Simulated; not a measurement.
Calculated with an electronic-structure code: YS, relaxation

The input file (plane waves):

```yaml
crystal:
  lattice:
    - [4.273845, 0.0, 0.0]
    - [2.136923, -5.914144, 0.0]
    - [0.0, 0.0, -4.303725]
  atoms:
    - { symbol: "Y", position: [0.12, 0.76, 0.75] }
    - { symbol: "Y", position: [0.88, 0.24, 0.25] }
    - { symbol: S, position: [0.349, 0.302, 0.75] }
    - { symbol: S, position: [0.651, 0.698, 0.25] }
  symmetry: { tolerance: 0.0003 }
kpoints:
  mp_grid: { grid: [6, 6, 6], shift: [0, 0, 0] }
magnetization:
  spin_polarized: false
scf:
  occupations: { method: fermi_dirac }
  lower_state_search: "off"
hamiltonian:
  pseudopotentials: { kind: paw }
  xc: pbe
basis:
  ecutwfc: 420
  fft_grid_basis: typed
relax:
  max_steps: 60
  f_tol: 0.03
output:
  forces: true
  stress: true
  eigenvalues: true
  bader: true
  populations: true
  elf: true
  write_potential: true
  volumetric_format: npy
  dos:
    e_range: [-12, 8]
    de: 0.05
    projected: { site_lists: { S: [S], "Y": ["Y"] } }
  write_density: true
checkpoint:
  read: saved_state
```

Launch command:

```bash
dft run input.yaml --threads 2 --pin off --max-ram 3584MiB --backend cpu --events-out ev --progress --plain --runs-dir out
```

Origin of the cell: a known structure type with other elements, at an estimated volume, so it need not be a known compound.

The smearing width isn't typed, so it takes its default of 0.1 eV.

The saved state is a converged single point of the same cell.

Steps:

| step | ΔF (meV/atom) | max force component (eV/Å) | SCF iterations | step was |
| --- | --- | --- | --- | --- |
| 1 | 0.0 | 1.267 | 6 | accepted |
| 2 | -88.9 | 0.269 | 5 | accepted |
| 3 | -94.7 | 0.106 | 5 | accepted |
| 4 | -95.2 | 0.065 | 6 | accepted |
| 5 | -95.3 | 0.006 | 5 | accepted |

Step 1, with forces in eV/Å:

```xyz
4
Lattice="4.274 0.000 0.000 2.137 -5.914 0.000 0.000 0.000 -4.304" Properties=species:S:1:pos:R:3:forces:R:3 pbc="T T T" step=1
Y     2.137   -4.495   -3.228    0.000    1.267    0.000
Y     4.274   -1.419   -1.076    0.000   -1.267    0.000
S     2.137   -1.786   -3.228    0.000    0.555    0.000
S     4.274   -4.128   -1.076    0.000   -0.555    0.000
```

Step 2, with forces in eV/Å:

```xyz
4
Lattice="4.274 0.000 0.000 2.137 -5.914 0.000 0.000 0.000 -4.304" Properties=species:S:1:pos:R:3:forces:R:3 pbc="T T T" step=2
Y     2.137   -4.300   -3.228    0.000    0.106    0.000
Y     4.274   -1.614   -1.076    0.000   -0.106    0.000
S     2.137   -1.654   -3.228    0.000    0.269    0.000
S     4.274   -4.260   -1.076    0.000   -0.269    0.000
```

Step 3, with forces in eV/Å:

```xyz
4
Lattice="4.274 0.000 0.000 2.137 -5.914 0.000 0.000 0.000 -4.304" Properties=species:S:1:pos:R:3:forces:R:3 pbc="T T T" step=3
Y     2.137   -4.259   -3.228    0.000   -0.008    0.000
Y     4.274   -1.655   -1.076    0.000    0.008    0.000
S     2.137   -1.603   -3.228    0.000    0.106    0.000
S     4.274   -4.312   -1.076    0.000   -0.106    0.000
```

Step 4, with forces in eV/Å:

```xyz
4
Lattice="4.274 0.000 0.000 2.137 -5.914 0.000 0.000 0.000 -4.304" Properties=species:S:1:pos:R:3:forces:R:3 pbc="T T T" step=4
Y     2.137   -4.255   -3.228    0.000    0.065    0.000
Y     4.274   -1.659   -1.076    0.000   -0.065    0.000
S     2.137   -1.574   -3.228    0.000   -0.042    0.000
S     4.274   -4.340   -1.076    0.000    0.042    0.000
```

Step 5, with forces in eV/Å:

```xyz
4
Lattice="4.274 0.000 0.000 2.137 -5.914 0.000 0.000 0.000 -4.304" Properties=species:S:1:pos:R:3:forces:R:3 pbc="T T T" step=5
Y     2.137   -4.248   -3.228    0.000    0.006    0.000
Y     4.274   -1.666   -1.076    0.000   -0.006    0.000
S     2.137   -1.577   -3.228    0.000    0.000    0.000
S     4.274   -4.337   -1.076    0.000    0.000    0.000
```

```
Free energy lowered by  : 95.3 meV/atom
Final pressure          : -9.69 GPa
Relaxation steps listed : 5
```

Caveats: the SCF threshold is looser than advised for a stress; the relaxation held the start's symmetry, so the end may be a saddle point.

Time: 35 s of wall time on 2 CPU thread(s) of a shared host, from a saved density.
